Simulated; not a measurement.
The cell is an ordered 8-atom cell of B2SbAs on the zincblende lattice (Cm); cell and atoms were relaxed with r2SCAN. Space group Cm (No. 8), monoclinic; a = 11.745 Å, b = 3.549 Å, c = 6.159 Å, β = 99.9° in the conventional setting, 15.80 Å³ an atom. Around As lie 4 B at 2.09–2.12 Å; around Sb lie 4 B at 2.24–2.27 Å; around As lie 4 B at 2.06–2.13 Å; around Sb lie 4 B at 2.23–2.28 Å; around B lie 2 As at 2.12 Å and 2 Sb at 2.25–2.27 Å; around B lie 2 As at 2.09 Å and 2 Sb at 2.24 Å; around B lie 3 As at 2.09–2.13 Å and 1 Sb at 2.28 Å; around B lie 1 As at 2.06 Å and 3 Sb at 2.23–2.25 Å.

```
As Sb B
1.0
     5.87228   -1.77434    0.00180
     5.87228    1.77434    0.00180
    -1.06584    0.00000    6.06575
As Sb B
2 2 4
Direct
  0.00164 0.00164 0.00796
  0.74773 0.74773 0.24566
  0.49835 0.49835 0.49404
  0.25208 0.25208 0.75388
  0.44682 0.44682 0.83219
  0.92831 0.92831 0.29325
  0.18243 0.18243 0.07712
  0.69263 0.69263 0.54589
```

3 runs of the program on this cell differ in the functional (and in the settings that go with it). Levels are in eV from each run's valence top; v1 is the last filled band, c1 the first empty one.

Run A, mean stress 0.0 GPa (compression positive):
```
point     v4     v3     v2     v1    c1    c2
    Γ  -1.67  -0.24  -0.18   0.00  1.65  1.96
    C  -4.43  -3.37  -3.23  -2.26  2.17  2.26
   Y₂  -1.34  -1.26  -1.15  -0.85  1.02  1.35
   M₂  -3.01  -2.95  -1.63  -0.79  1.49  1.89
```

Run B, mean stress -1.3 GPa (compression positive):
```
point     v4     v3     v2     v1    c1    c2
    Γ  -1.72  -0.22  -0.16   0.00  2.19  2.49
    C  -4.57  -3.45  -3.31  -2.29  2.64  2.73
   Y₂  -1.33  -1.25  -1.16  -0.86  1.47  1.80
   M₂  -3.10  -3.00  -1.67  -0.80  1.99  2.39
```

Run C, mean stress -1.4 GPa (compression positive):
```
point     v4     v3     v2     v1    c1    c2
    Γ  -1.75  -0.21  -0.15   0.00  2.88  3.17
    C  -4.64  -3.50  -3.35  -2.32  3.32  3.41
   Y₂  -1.34  -1.26  -1.19  -0.88  2.15  2.47
   M₂  -3.15  -3.05  -1.70  -0.83  2.67  3.07
```

Q: Match the runs to r2SCAN, HSE06, PBE0.

A: A is r2SCAN, B is HSE06, C is PBE0. In order of the gap: r2SCAN 0.92, HSE06 1.37, PBE0 2.04 eV. The stress vanishes for r2SCAN, which relaxed the cell.

These are computed values for a spin-unpolarised cell that may be hypothetical; none is a measurement.

Spin-orbit coupling is left out, which matters wherever the heavy atoms make up the band edges.

The program warns that its thresholds are loose for a hybrid's stress.

The meshes of the hybrids are coarse, so their gaps aren't converged to the digits shown.

Wall-clock times with 8 atoms in the input: PBE band structure, 18 s; r2SCAN single point, 32 s; PBE relaxation, 76 s; r2SCAN relaxation, 78 s; PBE0 single point, 3.8 min; HSE06 single point, 3.8 min. They ran on 4 threads of Arm Neoverse V2. Launch command: `dft run input.yaml --threads 4 --pin off --max-ram 6451MiB --backend cpu --events-out ev --progress --plain --runs-dir out`. This isn't a like-for-like benchmark. The hosts were shared with other jobs. The program was a development build.
